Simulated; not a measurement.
## Al2P3H3O9: ¹⁷O NMR of the central transition

Cell: a measured structure from the Crystallography Open Database (COD), its atoms then relaxed with PBE in this cell.

```cif
data_Al2P3H3O9
_symmetry_space_group_name_H-M 'P6_3/m'
_symmetry_Int_Tables_number 176
_cell_length_a 7.8762
_cell_length_b 7.8762
_cell_length_c 7.1237
_cell_angle_alpha 90.000
_cell_angle_beta 90.000
_cell_angle_gamma 120.000
loop_
_atom_site_label
_atom_site_type_symbol
_atom_site_symmetry_multiplicity
_atom_site_Wyckoff_symbol
_atom_site_fract_x
_atom_site_fract_y
_atom_site_fract_z
Al Al 4 f 0.3333 0.6667 0.0549
H H 6 h 0.0174 0.8436 0.2500
P P 6 h 0.9498 0.6416 0.2500
O17 O 6 h 0.1350 0.6172 0.2500
O23 O 12 i 0.8324 0.5603 0.0700
```

One atom of each set is listed.

All values are calculated (DFT, r2SCAN, plane waves and PAW, scalar-relativistic, 500 eV cutoff, Γ-centred 3×3×3 k-points, Fermi–Dirac smearing 0.02 eV), not measured.

¹⁷O has I = 5/2 and Q = -25.58 mb (Pyykkö 2018); at 9.4 T its Larmor frequency is ν₀ = 54.3 MHz. Only the quadrupole interaction is simulated: positions count from each site's isotropic chemical shift, and J coupling is left out, as are shift anisotropy and dipolar coupling, which fast spinning averages.

Q: What does the ¹⁷O spectrum (fast magic-angle spinning) show for each site?

A: 

```json
{"site": "O17", "first shell": "1 P at 1.56 Å, 2 Al at 1.98 Å", "C_Q (MHz)": "-6.17", "η": "0.50", "P_Q (MHz)": "6.42", "δ_QIS (ppm)": "-84.0", "breadth (kHz)": "10.6"}
{"site": "O23", "first shell": "1 P at 1.52 Å, 1 Al at 1.83 Å, angle 144°", "C_Q (MHz)": "-6.20", "η": "0.23", "P_Q (MHz)": "6.26", "δ_QIS (ppm)": "-79.8", "breadth (kHz)": "9.83"}
```

δ_QIS = −(ν_Q²/30ν₀²)[I(I+1) − 3/4](1 + η²/3) × 10⁶ ppm with ν_Q = 3|C_Q|/[2I(2I−1)]; it falls as 1/B₀² in ppm, and the breadth as 1/B₀ in kHz.

At O17 V_zz points along its shortest bond, to P (within 5°). At O23 V_zz points along the shorter of its two bonds, to P (within 8°).

The largest force is 0.5 eV/Å, so the atoms aren't at the calculated equilibrium and relaxing them would move these values. The entry's hydrogen positions were far off; the other atoms hardly move on relaxation.

Cost: the run behind this (34 atoms in its input) needed 35 s on one thread of Intel Xeon 6975P-C (Granite Rapids). Command: `dft run input.yaml --threads 1 --pin off --max-ram 2560MiB --backend cpu --events-out ev --progress --plain --runs-dir out`. The host was shared, so the time is rough. The program was a development build.
